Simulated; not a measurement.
**Band table of W (square monolayer)**

```yaml
crystal:
  lattice:
    - [2.37459, 0.00000, 0.00000]
    - [0.00000, 2.37459, 0.00000]
    - [0.00000, 0.00000, 16.00000]
  atoms:
    - { symbol: W, position: [0.00000, 0.00000, 0.50000] }
```

The layer was relaxed from a prototype, whose stability wasn't tested.

Level of theory: DFT with PBE, scalar-relativistic, in the program; a Γ-centred 14×14×1 k mesh, Fermi–Dirac smearing of 0.02 eV, no spin polarisation. LAPW: all electrons, basis error target 1 meV/atom.

This run: both vectors of the relaxed plane scaled by 0.95.

Spin–orbit coupling is left out, which matters for the heavy atoms.

Path points, in fractions of the reciprocal vectors: Γ (0.000, 0.000, 0.000), X (0.000, 0.500, 0.000), M (0.500, 0.500, 0.000). Levels in eV from the Fermi level; bands 21 to 26, counted from the lowest band of the run. The gap is zero.

```
# k(1/Å) point b21 b22 b23 b24 b25 b26
0.000 Γ -7.18 -5.22 -2.37 0.25 4.46 4.46
0.331 - -6.47 -4.36 -2.02 -0.24 3.75 4.60
0.662 - -5.38 -1.92 -1.84 -0.56 4.09 4.31
0.992 - -4.45 -3.39 -0.25 2.18 2.61 5.32
1.323 X -4.04 -3.98 0.69 2.00 2.71 5.48
1.654 - -3.72 -2.58 -1.05 0.96 3.35 5.21
1.985 - -4.05 -3.03 0.72 1.28 1.75 7.28
2.315 - -6.07 -2.19 -1.13 2.55 6.59 9.21
2.646 M -6.77 -1.79 -1.79 2.98 10.38 10.38
3.114 - -5.41 -1.92 -1.13 2.05 5.75 6.73
3.582 - -2.93 -1.61 0.07 0.25 0.69 2.29
4.049 - -5.52 -3.74 -1.69 -0.47 3.11 4.43
4.517 Γ -7.18 -5.22 -2.37 0.25 4.46 4.46
```

Run time: the run behind this took 38 s (wall time) on 2 threads of Arm Neoverse V1, with a peak memory of 0.78 GiB. The command was `dft run input.yaml --threads 2 --pin off --max-ram 4096MiB --backend cpu --events-out ev --progress --plain --runs-dir out`. The host was shared with other jobs. The program was a development build.
